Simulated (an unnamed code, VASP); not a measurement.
BP: VASP beside the unnamed code

The input INCAR:

```
SYSTEM = BP
ALGO = Normal
DIPOL = 0.5 0.5 0.500
EDIFF = 1E-6
ENCUT = 520
GGA = CA
IDIPOL = 3
ISIF = 2
ISMEAR = 0
LASPH = .TRUE.
LCHARG = .FALSE.
LDIPOL = .TRUE.
LREAL = .FALSE.
LWAVE = .FALSE.
NBANDS = 11
NELM = 100
PREC = Accurate
SIGMA = 0.1
```

The input KPOINTS:

```
k-points
0
G
  6 6 1
  0 0 0
```

POSCAR

```
BP
1.0
    3.2413774850      0.0000000000      0.0000000000
   -1.6206887425      2.8071152452      0.0000000000
    0.0000000000      0.0000000000     28.0000000000
B P
1 1
Direct
    0.3333333333      0.6666666667      0.5068214286
    0.6666666667      0.3333333333      0.4931785714
```

Input for the unnamed code:

```yaml
crystal:
  lattice:
    - [3.241377485, 0.0, 0.0]
    - [-1.6206887425, 2.8071152452, 0.0]
    - [0.0, 0.0, 28.0]
  atoms:
    - { symbol: B, position: [0.3333333333, 0.6666666667, 0.5068214286] }
    - { symbol: P, position: [0.6666666667, 0.3333333333, 0.4931785714] }
  periodic: [true, true, false]
basis:
  ecutwfc: 420
kpoints:
  mp_grid: { grid: [6, 6, 1] }
hamiltonian:
  xc: lda
scf:
  occupations: { method: gaussian, width: 0.1 }
output:
  forces: true
  stress: true
  eigenvalues: true
```

The cell was built by a generator and needn't be a form met in nature.

Alike in both runs: task single point; functional LDA; k mesh 6 × 6 × 1; occupations gaussian, width 0.1 eV; no spin polarisation.

|  | VASP | unnamed code |
| --- | --- | --- |
| version | VASP 6.6.1 | unnamed code |
| potentials or method | VASP PAW LDA potentials, release 64 (B, P) | scalar-relativistic, plane waves, PAW |
| plane-wave cutoff (eV) | 520 | 420 |
| valence electrons in the cell | 8 | 8 |

The unnamed code gave:

```
gap on the k mesh at the Fermi level (eV) : 1.09
least direct gap on the mesh (eV)         : 1.09
rms of the force components (eV/Å)        : 0.847
```

**Question.** Estimate VASP's values.

**Answer.** gap on the k mesh at the Fermi level (eV): 1.10; least direct gap on the mesh (eV): 1.10; rms of the force components (eV/Å): 0.849.

Atom by atom the forces differ by 0.002 eV/Å (rms over components).

Run times:

|  | VASP | unnamed code |
| --- | --- | --- |
| wall time | not given | 2.1 s |
| run on | 1 core | 1 thread |
| processor | Intel Xeon Platinum 8488C (Sapphire Rapids) | Intel Xeon Platinum 8375C (Ice Lake) |
| launch command | `mpirun -np 1 vasp_std > vasp.out` | `dft run input.yaml --threads 1 --pin off --max-ram 3072MiB --backend cpu --events-out ev --progress --plain --runs-dir out` |

Each time is that of a single run on a shared host, so it is rough. A time includes anything else that the run computed. The unnamed code was a development build. These times show the scale of the cost.
